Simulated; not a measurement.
The calculation used an electronic-structure code, DFT PBE, scalar-relativistic, plane waves, PAW. All cells share a 420 eV cutoff and Γ-centred k meshes spaced at most about 0.3 Å⁻¹ (about 0.25 or finer for metals, 2π included). No spin polarisation.

Each guess is relaxed in cell and atoms at zero pressure, on a coarse mesh first where it starts far from rest and then on a converged one. The steps can't lower the symmetry of the start, but it can rise. Energies are static (0 K, no zero-point motion).

Two unrelaxed guesses for In3Ga2N5:

A.

```
In Ga N
1.0
    -1.80034    2.54606    9.00168
     1.80034   -2.54606    9.00168
     1.80034    2.54606   -9.00168
In Ga N
3 2 5
Direct
  0.30000 0.80000 0.50000
  0.50000 0.00000 0.50000
  0.70000 0.20000 0.50000
  0.90000 0.40000 0.50000
  0.10000 0.60000 0.50000
  0.20000 0.20000 0.00000
  0.40000 0.40000 0.00000
  0.60000 0.60000 0.00000
  0.80000 0.80000 0.00000
  0.00000 0.00000 0.00000
```

B.

```
In Ga N
1.0
    -1.80034    1.80034   12.73030
     1.80034   -1.80034   12.73030
     1.80034    1.80034  -12.73030
In Ga N
3 2 5
Direct
  0.00000 0.00000 0.00000
  0.20000 0.20000 0.00000
  0.80000 0.80000 0.00000
  0.60000 0.60000 0.00000
  0.40000 0.40000 0.00000
  0.90000 0.90000 0.00000
  0.50000 0.50000 0.00000
  0.10000 0.10000 0.00000
  0.70000 0.70000 0.00000
  0.30000 0.30000 0.00000
```

Question: Where do they end, and which end is lower?

Answer: A ends lower, by 12 meV/atom. A: Immm at 16.5 Å³/atom → Immm at 11.8 Å³/atom; B: I4/mmm at 16.5 Å³/atom → I4/mmm at 11.9 Å³/atom. Counting N atoms around Ga and In (those within 1.25 times the shortest such distance or 1.15 times the sum of covalent radii, 1.27 where that leaves under three), the end of A and the end of B both have In 6, Ga 6. End of A. Conventional cell: a = 3.208 Å, b = 4.572 Å, c = 16.109 Å. Around In on a site of symmetry mm2 lie 6 N at 2.25–2.41 Å; Ga has 6 N at 2.17–2.29 Å; N on a site of symmetry mm2 is surrounded by 2 Ga at 2.17 Å and 4 In at 2.29–2.41 Å; 3 more sites not described. End of B. Conventional cell: a = 3.234 Å, c = 22.731 Å. Around In on a site of symmetry 4/mmm lie 6 N at 2.24–2.29 Å; around Ga lie 6 N at 2.18–2.29 Å; around N on a site of symmetry 4mm lie 2 In at 2.23–2.24 Å and 4 Ga at 2.29 Å; 3 more sites not described.

Ends held by symmetry can be saddle points. Even the lowest of the cells shown lies +0.29 eV/atom against the elements. For metals, differences of a few meV/atom aren't resolved. Some candidate types were left out of the draw beforehand, so a known form may be missing.
